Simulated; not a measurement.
Cs, omega (AlB2-type): geometry optimisation

These are results of DFT, RPBE, plane waves (420 eV) with PAW, scalar-relativistic, not measurements. The PAW files were generated under PBE, with cores re-solved for the functional.

k-point mesh 5×5×6, Fermi-Dirac smearing 0.1 eV, no spin polarisation. Cell and atoms relax.

Starting structure:

```
Cs
1.0
     8.54600    0.00000    0.00000
    -4.27300    7.40106    0.00000
     0.00000    0.00000    5.23870
Cs
3
Direct
  0.00000 0.00000 0.00000
  0.33333 0.66667 0.50000
  0.66667 0.33333 0.50000
```

Problem. The pressure at the start is 0.4 GPa. By how much does the volume change?

Solution. From 110.45 to 131.91 Å³ per atom, 19.4 %. The final cell has a = 9.127 Å, c = 5.486 Å (c/a = 0.601).

Problem. How much energy does the relaxation gain?

Solution. 25.5 meV per atom.

Cost: the RPBE relaxation behind this (3 atoms in its input) needed 12 s (wall time) on 2 threads of Intel Xeon 6975P-C (Granite Rapids). The host was shared with other jobs. The program was a development build.
